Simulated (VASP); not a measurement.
# CsI: self-consistent run

CsI, molecule in box, 2 atoms in the cell. RevPBE; PAW potentials I, Cs_sv (PBE set).

The cell is changed on purpose: last atom moved by 0.08 Å along z.

What the run is for: forces.

## Input

INCAR:
```
GGA = RE
ISMEAR = 0
SIGMA = 0.03
LWAVE = False
LCHARG = False
ISIF = 0
PREC = Accurate
LASPH = True
LREAL = False
ALGO = Normal
EDIFF = 1E-8
NELM = 120
GGA_COMPAT = False
ENCUT = 550
EFERMI = MIDGAP
NELMDL = -8
NBANDS = 28
```

KPOINTS:
```
k-points
0
Gamma
  1 1 1
```

POSCAR:
```
CsI
1.0
    9.0000000000      0.0000000000      0.0000000000
    0.0000000000      9.0000000000      0.0000000000
    0.0000000000      0.0000000000     13.0000000000
I Cs
1 1
Direct
    0.5014444400      0.5023333300      0.3751080000
    0.5014444400      0.5023333300      0.6362766200
```

Commands:
```
cat potpaw_PBE.64/I/POTCAR potpaw_PBE.64/Cs_sv/POTCAR > POTCAR
mpirun -np 1 vasp_gam > vasp.out
```

## Result

- Gap on the mesh (eV): 2.267
- Fermi level (eV): -2.595

Levels at the zone centre (eV from the valence top there):

| 1 | 2 | 3 |
|---|---|---|
| 0.000 | 0.000 | 2.267 |

The largest force is 0.119 eV/A.

VASP 6.6.1 took 75 s on 1 core (Intel Xeon 6975P-C (Granite Rapids)), a shared host.
